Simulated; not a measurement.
In₂GaN₃, ordered on the zincblende lattice (Imm2) with 6 atoms a cell at its r2SCAN geometry, run in a plane-wave code at 2 levels of theory. All values are calculated for a non-magnetic cell, which may be hypothetical.

The r2SCAN input:
```yaml
crystal:
  lattice:
    - [-1.6997382648, 5.1262183944, 2.4227206033]
    - [1.6997382648, -5.1262183944, 2.4227206033]
    - [1.6997382648, 5.1262183944, -2.4227206033]
  atoms:
    - { symbol: Ga, position: [0.0023340537, 0.0023340537, 0.0] }
    - { symbol: "N", position: [0.7845439581, 0.2845439581, 0.5] }
    - { symbol: In, position: [0.6646178095, 0.0008821345, 0.663735675] }
    - { symbol: "N", position: [0.3865851442, 0.2306788596, 0.1559062846] }
    - { symbol: In, position: [0.3371464595, 0.0008821345, 0.336264325] }
    - { symbol: "N", position: [0.074772575, 0.2306788596, 0.8440937154] }
kpoints:
  mp_grid: { grid: [10, 10, 10] }
  band_path:
    path:
      - [0.0, 0.0, 0.0]
      - [0.5, -0.5, 0.5]
      - [0.2774858962, -0.2774858962, 0.7225141038]
      - [-0.2774858962, 0.2774858962, 0.2774858962]
      - [0.3058409071, 0.3058409071, -0.3058409071]
      - [0.6941590929, -0.3058409071, 0.3058409071]
      - [0.0, 0.5, 0.0]
      - [0.25, 0.25, 0.25]
      - [0.5, 0.0, 0.0]
    npoints: 1
hamiltonian:
  xc: r2scan
scf:
  occupations: { method: fermi_dirac, width: 0.02 }
  n_extra_bands: 5
output:
  forces: true
  stress: true
  eigenvalues: true
  write_density: true
  write_potential: true
  elf: true
  volumetric_format: npy
```

Main results, then, where recorded, the levels near the gap in eV from the Fermi energy (columns number the bands from 0), one row a point of the path (Γ, X, F₀, Σ₀, Λ₀, G₀, R, W, S):
```
Crystal: 6 atoms, lattice volume = 84.439 Å³
Symmetry: 4 space group operations
Space group: Imm2 (ITA 44)
```
```
Basis set: ecut = 500 eV, 2157 PW (Γ), FFT grids on a1+a2, a2, a2+a3
k-points: 171 of 1000 (time reversal used)
SCF 1 converged in 8 iterations: F = -16169.794701 eV  dr2 = 2.63e-8
Free energy (F): -16169.794701 eV
Fermi energy:    9.631170 eV
--- Forces (eV/Å), atoms counted from 1 ---
  atom   1  Ga      0.00000      0.00000      0.00114
  atom   2  N       0.00000      0.00000    -0.00071
  atom   3  In      0.00000    -0.00204      0.00111
  atom   4  N       0.00000      0.00198    -0.00131
  atom   5  In      0.00000      0.00204      0.00111
  atom   6  N       0.00000    -0.00198    -0.00131
--- Stress (GPa, compression-positive) ---
        0.000740       0.000000       0.000000
        0.000000      -0.006593       0.000000
        0.000000       0.000000       0.010346
  P = ⅓ Tr σ = 0.0015 GPa (0.015 kbar)
```
```tsv
band_23	band_24	band_25	band_26	band_27	band_28	band_29
-1.531	-0.316	-0.266	-0.184	0.165	5.044	5.559
-1.806	-1.637	-0.729	-0.409	2.916	3.336	3.790
-2.595	-2.459	-2.176	-1.381	3.432	3.796	5.558
-2.595	-2.459	-2.176	-1.381	3.432	3.796	5.558
-1.151	-1.104	-0.853	-0.736	3.359	3.410	3.809
-1.151	-1.104	-0.853	-0.736	3.359	3.410	3.809
-2.395	-2.307	-1.107	-1.101	3.641	5.912	5.944
-2.176	-2.083	-1.488	-1.340	4.424	4.868	5.688
-1.584	-1.172	-1.049	-0.904	3.402	3.713	4.170
```

r2SCAN gives a direct gap of 0.35 eV at Γ.

HSE06. Against the first input these blocks differ (the band path and keys that only write files left aside):
```yaml
kpoints:
  mp_grid: { grid: [6, 6, 6] }
hamiltonian:
  xc: hse06
```

```
Basis set: ecut = 420 eV, 1629 PW (Γ), FFT grids on a1+a2, a2+a3, a3
k-points: 46 of 216 (time reversal used)
SCF 1 converged in 9 iterations: F = -16130.910671 eV  dr2 = 6.23e-11
Exchange kernel: α = 0.2500, screened, ω = 0.2079 Å⁻¹, Wigner–Seitz truncation, v(0) = 1046.5013 eV·Å³, q-mesh 6×6×6
SCF 2 stopped early in 6 iterations: F = -16138.985406 eV  dr2 = 7.60e-6
hybrid outer 1: dexx = +2.750e-2 eV, tail = 6.64e-5 eV
SCF 3 converged in 7 iterations: F = -16138.984688 eV  dr2 = 2.65e-10
hybrid outer 2: dexx = +1.084e-6 eV, tail = 1.80e-8 eV, Δε = 3.09e-3 eV, ΔF = 3.11e-3 eV/Å
Free energy (F): -16138.984688 eV
Fermi energy:    9.466464 eV
--- Forces (eV/Å), atoms counted from 1 ---
  atom   1  Ga      0.00000      0.00000      0.00455
  atom   2  N       0.00000      0.00000    -0.14673
  atom   3  In      0.00000    -0.00167    -0.01769
  atom   4  N       0.00000      0.10723      0.08878
  atom   5  In      0.00000      0.00167    -0.01769
  atom   6  N       0.00000    -0.10723      0.08878
--- Stress (GPa, compression-positive) ---
       -0.891287       0.000000       0.000000
        0.000000      -1.000424       0.000000
        0.000000       0.000000      -1.121213
  P = ⅓ Tr σ = -1.0043 GPa (-10.043 kbar)
```
```tsv
band_23	band_24	band_25	band_26	band_27	band_28	band_29
-1.965	-0.647	-0.599	-0.520	0.514	5.458	5.962
-2.224	-2.062	-1.097	-0.770	3.275	3.814	4.162
-3.068	-2.924	-2.632	-1.784	3.756	4.115	6.144
-3.068	-2.924	-2.632	-1.784	3.756	4.115	6.144
-1.539	-1.501	-1.220	-1.121	3.805	3.889	4.191
-1.539	-1.501	-1.220	-1.121	3.805	3.889	4.191
-2.864	-2.763	-1.498	-1.488	4.092	6.336	6.371
-2.622	-2.515	-1.897	-1.747	4.922	5.340	6.092
-2.000	-1.581	-1.429	-1.299	3.852	4.190	4.629
```

With HSE06 the gap is 1.03 eV and direct, at Γ. The mean pressure at these positions is -1.0 GPa, compression counted positive. The stress of a hybrid is loosely converged here.

The hybrids run on coarser meshes, which limits their stresses and small splittings of levels.

Totals of different functionals can't be compared.

Spin-orbit coupling is left out, which matters wherever the heavy atoms make up the band edges.

Time and hardware: 5 timed runs behind this (inputs of 6 atoms) took 20 s to 2.3 min of wall time each (median 86 s), on 2 threads of AMD EPYC 7R13 (Zen 3), plus one NVIDIA H100 GPU for one of the runs. For example: r2SCAN single point, 40 s on 2 threads; r2SCAN relaxation, 86 s on 2 threads; HSE06 single point, 2.3 min on one NVIDIA H100 GPU, with 2 threads. Each time covers all that its run computed. The hosts were shared, and the program was a development build.
